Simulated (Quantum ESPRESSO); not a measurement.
Here is a Quantum ESPRESSO 7.5 calculation.

pw.in

```
&CONTROL
  calculation = 'relax'
  prefix = 'pwscf'
  outdir = './tmp'
  pseudo_dir = './pseudo'
  tprnfor = .true.
  disk_io = 'low'
  nstep = 40
  forc_conv_thr = 0.0004
  etot_conv_thr = 1d-05
/
&SYSTEM
  ibrav = 0
  nat = 12
  ntyp = 2
  ecutwfc = 45
  ecutrho = 270
  nbnd = 37
  occupations = 'smearing'
  smearing = 'gaussian'
  degauss = 0.00367493
/
&ELECTRONS
  conv_thr = 2.4d-09
  electron_maxstep = 120
  mixing_beta = 0.5
/
&IONS
  ion_dynamics = 'bfgs'
/
ATOMIC_SPECIES
Cl    35.4500 Cl.GGA_PBE-JTH.UPF
Si    28.0850 Si.GGA_PBE-JTH.UPF
CELL_PARAMETERS angstrom
   3.8678033800    0.0000000000    0.0000000000
  -1.9339016900    3.3496159900    0.0000000000
   0.0000000000    0.0000000000   30.5417050100
ATOMIC_POSITIONS crystal
Cl     0.0000000000    0.0000000000    0.7871762600
Si     0.0000000000    0.0000000000    0.7197275000
Si     0.3333333300    0.6666666700    0.6938772100
Si     0.3333333300    0.6666666700    0.6163263200
Si     0.6666666700    0.3333333300    0.5904760300
Si     0.6666666700    0.3333333300    0.5129251500
Si     0.0000000000    0.0000000000    0.4870748500
Si     0.0000000000    0.0000000000    0.4095239700
Si     0.3333333300    0.6666666700    0.3836736800
Si     0.3333333300    0.6666666700    0.3061227900
Si     0.6666666700    0.3333333300    0.2802725000
Cl     0.6666666700    0.3333333300    0.2128237400
K_POINTS automatic
8 8 1 0 0 0
```

Potentials or basis: JTH 2.0 PBE.

Run with:

```sh
$ OMP_NUM_THREADS=1 mpirun -n 4 pw.x -nk 2 -in pw.in > pw.out
```

(1) Predict the energy gained by relaxing.

(2) What does it give for the band gap on the k mesh?

Answers

(1) 0.4 meV/atom.

(2) 0.86 eV, indirect (least direct gap 1.50 eV).

Timing: the PBE relaxation behind this (12 atoms in its input) took 7.8 min on 4 MPI ranks of Intel Xeon Platinum 8375C (Ice Lake). The host was shared with other jobs.
